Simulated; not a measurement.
input.yaml

```yaml
crystal:
  lattice:
    - [1.7443222539, 0.0, 0.0]
    - [0.0, 1.7443222539, 0.0]
    - [0.0, 0.0, 1.7443222539]
  atoms:
    - { symbol: C, position: [0.0, 0.0, 0.0] }
hamiltonian:
  xc: lda
  pseudopotentials:
    kind: paw
    paw:
      C: "pseudopotentials/C.paw"
basis:
  ecutwfc: 420
  fft_grid_basis: typed
kpoints:
  mp_grid: { grid: [20, 20, 20], shift: [0, 0, 0] }
magnetization:
  spin_polarized: false
scf:
  occupations: { method: fermi_dirac, width: 0.1 }
  lower_state_search: "off"
output:
  stress: true
  write_density: true
  write_potential: true
  elf: true
  volumetric_format: npy
```

Terminal output

```
Warning: the record states the generating functional pbe (its physics header spells it `PBE`), which answers neither for hamiltonian.xc's functional nor for the lda family's — results may be inconsistent (PPs are generated against a specific XC)
Engine: dft, x86_64-unknown-linux-gnu
Pseudopotentials: kind: paw
Pseudopotential: C, paw, valence charge 4, recommended cutoff 420 eV (normal) 
Functional definition: SPW92
  exchange = slater_x
  correlation = pw_c
Crystal: 1 atoms, lattice volume = 5.307 Å³
Basis set: ecut = 420 eV, 93 PW (Γ)
Bands: 6, of which v1, the nominal top of the filled ones, is band 2 counted from 1 (1 counted from 0)
Symmetry: 48 space group operations
Space group: Pm-3m (ITA 221), of the structure as read, at distance tolerance 1.7e-5 Å
k-points: 286 of 8000
Non-local potential: C, projectors of the file, l = 0: 2, l = 1: 2, l = 2: 1
PAW form: soft (Blöchl's): semilocal exchange-correlation on the pseudo side does not see the compensation charge
PAW frozen core: C, regenerated for the run's functional, and the local potential with it (the file was generated under x = pbe(κ = 0.804, μ = 0.2195149727645171), c = pbe(β = 0.06672455060314922))
PAW one-centre angular grid: C, 110 points (default); XC on 64 Gauss nodes
Initial density: superposition of atomic densities (neutral atoms: chi_scale 0, normalization atom), corrected by the library's trained network
Initial wavefunctions: pseudopotential atomic-orbital guess
Functional: x = slater, c = lda
SCF iter   1: F=—  HF=-240.358083 eV  |F-HF|=—  |Δ(HF+E_count)|=         —  Δρ=1.30e-2  dr2=2.96e-3  ethr=1.77e-3  ⟨swp⟩=5.0  Hψ=13389  notcnv=0
SCF iter   2: F=—  HF=-240.357279 eV  |F-HF|=—  |Δ(HF+E_count)|=   8.04e-4  Δρ=5.81e-3  dr2=5.26e-4  ethr=7.39e-5  ⟨swp⟩=1.0  Hψ=4004  notcnv=0
SCF iter   3: F=—  HF=-240.357185 eV  |F-HF|=—  |Δ(HF+E_count)|=   9.42e-5  Δρ=4.65e-4  dr2=3.05e-6  ethr=1.32e-5  ⟨swp⟩=1.6  Hψ=1970  notcnv=0
SCF iter   4: F=—  HF=-240.357185 eV  |F-HF|=—  |Δ(HF+E_count)|=   3.72e-7  Δρ=1.76e-5  dr2=5.29e-9  ethr=7.63e-8  ⟨swp⟩=1.2  Hψ=1769  notcnv=0
iter 5 did not close the SCF: its close was put off for the readings that it lacked (scf_convergence_deferred on its scf_iter line)
SCF iter   5: F=-240.357185 eV  HF=-240.357185 eV  |F-HF|=7.73e-12  |Δ(HF+E_count)|=   1.58e-9  Δρ=1.80e-6  dr2=3.82e-11  ethr=1.32e-10  ⟨swp⟩=2.2  Hψ=2196  notcnv=0
SCF iter   6: F=-240.357185 eV  HF=-240.357185 eV  |F-HF|=6.25e-13  |Δ(HF+E_count)|=  4.55e-12  Δρ=1.76e-7  dr2=9.44e-13  ethr=1.00e-12  ⟨swp⟩=2.8  Hψ=5938  notcnv=0
SCF 1 converged in 6 iterations: F = -240.357185 eV  dr2 = 9.44e-13
SCF converged after 6 iterations
Free energy (F): -240.357185 eV
Harris-Foulkes:  -240.357185 eV  (|F-HF|=6.25e-13)
Internal energy: -240.344884 eV  (E = F + TS)
E sigma→0 (E₀):  -240.351034 eV
Entropy (-TS):   -0.012302 eV (-12.302 meV/atom)
Fermi energy:    15.268923 eV
--- Per-component energies (eV) ---
  E_band       = 25.249250
  E_kinetic    = 89.085693
  E_local      = -36.611305  (includes V_loc(G=0)·N_el)
  E_nonlocal   = 27.858305
  E_hartree    = 5.576091
  E_xc         = -47.997686
  E_vxc        = -59.711949  (∫ρ·V_xc dr)
  E_paw        = -90.940246  (= ΣΔE_a)
  E_vpaw       = -6.523681  (= ΣTr[D̂ρ^β])
  E_aug_tail   = 0.000009  (compensation charges beyond the density's cutoff)
  E_ewald      = -187.378577
  E_core_change = 0.062833  (= ΣΔE_core)
  E_smearing   = -0.012302  (= −TS)
  E_closure    = 0.000000  (closes the sum)
  Σ components = -240.357185   (vs F -240.357185, Δ=0.00e0)
--- Stress (GPa, compression-positive) ---
        2.668310       0.000000       0.000000
        0.000000       2.668310       0.000000
        0.000000       0.000000       2.668310
  P = ⅓ Tr σ = 2.6683 GPa (26.683 kbar)
--- Band table (eV; the first three rows and the last of 286) ---
  k-point 0: bands = ["-7.4632", "24.8511", "24.8511", "24.8511", "41.3956", "41.3956"]
  k-point 1: bands = ["-7.3625", "24.0940", "24.9202", "24.9202", "41.5092", "42.2240"]
  k-point 2: bands = ["-7.0606", "22.1815", "25.1242", "25.1242", "41.8488", "44.2835"]
  k-point 285: bands = ["14.1827", "14.1827", "14.1827", "25.1233", "32.9632", "32.9632"]
```

The run behind this took 0.76 s of wall time on 2 threads of Intel Xeon 6975P-C (Granite Rapids). The host was shared, so the time is rough. The program was a development build.
